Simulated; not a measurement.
This SnPb2S3 structure is the end of a relaxation. The cell was found from a structure generator's guess, not taken from experiment.

These are results of DFT PBE, scalar-relativistic, plane waves, PAW, not measurements. Cutoff 420 eV, Γ-centred mesh, Gaussian smearing, no spin polarisation.

```
Sn Pb S
1.0
     4.22694    0.00000    0.00000
     0.00000    6.25922    6.04856
     0.00000   -6.25922    6.04856
Sn Pb S
2 4 6
Direct
  0.00000 0.36586 0.03343
  0.00000 0.03343 0.36586
  0.50000 0.62574 0.29316
  0.50000 0.96625 0.96625
  0.50000 0.29316 0.62574
  0.00000 0.70088 0.70088
  0.50000 0.85765 0.51504
  0.50000 0.18930 0.18930
  0.50000 0.51504 0.85765
  0.00000 0.15283 0.82078
  0.00000 0.47907 0.47907
  0.00000 0.82078 0.15283
```

The zero of energy is the elements' standard structures at the same level; no fitted shifts are applied. The references include grey tin.

(1) Find its symmetry and describe it.

(2) How far does it lie from the elements in energy?

(3) Is it a metal?

Answers

(1) Amm2 (No. 38). Conventional cell: a = 4.227 Å, b = 12.518 Å, c = 12.097 Å. Sn has 1 S at 2.57 Å and 4 S at 2.94–2.97 Å; Pb on a site of symmetry m has 1 S at 2.75 Å and 4 S at 2.98–3.00 Å; Pb on a site of symmetry mm2 is surrounded by 1 S at 2.70 Å and 4 S at 2.97 Å; S on a site of symmetry m has 1 Pb at 2.75 Å, 2 Sn at 2.94 Å and 2 Pb at 3.02 Å; 4 more sites not described.

(2) −0.487 eV/atom. Whether it is stable depends on the other phases of the system, which aren't compared here.

(3) No, the gap on the 6×4×4 mesh is 0.82 eV.

The last run used a 6×4×4 mesh (in the run's order of axes) for its 12-atom cell and Gaussian smearing of 0.02 eV. No dispersion correction is applied, so the spacing and binding between layers, chains or molecules are poorly described. Spin–orbit coupling, which can matter for Pb, is left out. Kohn–Sham gaps at this level usually fall short of measured ones. The missing spin–orbit coupling can work the other way here. The reference form of S is held partly by dispersion forces, which this level lacks. A later test with randomly moved atoms ended 19 meV/atom lower on a coarse mesh, in P1 at a loose tolerance, which is no clear verdict on its stability.

Wall-clock times with 12 atoms in the input, where recorded: PBE single point, 8.3 s; PBE cell relaxation (2 runs), 45 s to 2.1 min each. They ran on 4 threads of Intel Xeon at 2.5 GHz (Skylake/Cascade Lake). Launch command: `dft run input.yaml --threads 4 --pin off --max-ram 8192MiB --backend cpu --events-out ev --progress --plain --runs-dir out`. This isn't a like-for-like benchmark. The hosts were shared, so the times are rough. The program was a development build.
